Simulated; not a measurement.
All numbers below come from DFT PBE, scalar-relativistic, plane waves, PAW. All cells share a 420 eV cutoff and Γ-centred k meshes spaced at most about 0.3 Å⁻¹ (about 0.25 or finer for metals, 2π included). No spin polarisation.

All energies are static (0 K, no zero-point motion).

Two forms of Cs3Ga were relaxed alike.

A.

```cif
data_structure
_symmetry_space_group_name_H-M 'P-3m1'
_symmetry_Int_Tables_number 164
_cell_length_a 5.4351
_cell_length_b 5.4351
_cell_length_c 13.3759
_cell_angle_alpha 90.000
_cell_angle_beta 90.000
_cell_angle_gamma 120.000
_cell_volume 342.19
loop_
_atom_site_label
_atom_site_type_symbol
_atom_site_symmetry_multiplicity
_atom_site_Wyckoff_symbol
_atom_site_fract_x
_atom_site_fract_y
_atom_site_fract_z
_atom_site_occupancy
Cs1 Cs 2 d 0.33333 0.66667 0.16263 1
Cs2 Cs 1 b 0.00000 0.00000 0.50000 1
Ga1 Ga 1 a 0.00000 0.00000 0.00000 1
```

B.

```cif
data_structure
_symmetry_space_group_name_H-M 'R-3c:H'
_symmetry_Int_Tables_number 167
_cell_length_a 9.2995
_cell_length_b 9.2995
_cell_length_c 26.7760
_cell_angle_alpha 90.000
_cell_angle_beta 90.000
_cell_angle_gamma 120.000
_cell_volume 2005.36
loop_
_atom_site_label
_atom_site_type_symbol
_atom_site_symmetry_multiplicity
_atom_site_Wyckoff_symbol
_atom_site_fract_x
_atom_site_fract_y
_atom_site_fract_z
_atom_site_occupancy
Cs1 Cs 18 e 0.01459 0.33333 0.08333 1
Ga1 Ga 6 b 0.33333 0.66667 0.16667 1
```

Question: Which form is favoured at zero pressure, and by what margin per atom?

Answer: B is lower, by 61 meV/atom. A has space group P-3m1 (No. 164), 85.5 Å³/atom and no gap on its mesh; B has the AlF3 type, space group R-3c (No. 167), 83.6 Å³/atom and no gap. Counting all near atoms (those within 1.25 times the shortest distance at each site; a plus sign parts nearer from farther groups; a slash parts the counts of unlike sites), A has Cs 3/12+2, Ga 6 and B has Cs 2, Ga 6. Even the lower one lies +0.15 eV/atom against the reference forms of the elements (uncorrected), so neither is stable at this level. In A, Cs on a site of symmetry 3m has 3 Ga at 3.82 Å and 12 Cs at 5.36–5.50 Å; Cs on a site of symmetry -3m has 12 Cs at 5.44–5.50 Å; Ga has 6 Cs at 3.82 Å. In B, Cs is surrounded by 2 Ga at 3.77 Å and 10 Cs at 5.26–5.52 Å; Ga is surrounded by 6 Cs at 3.77 Å. Both come from invented guesses.

Cells relaxed within their symmetry can be saddle points.
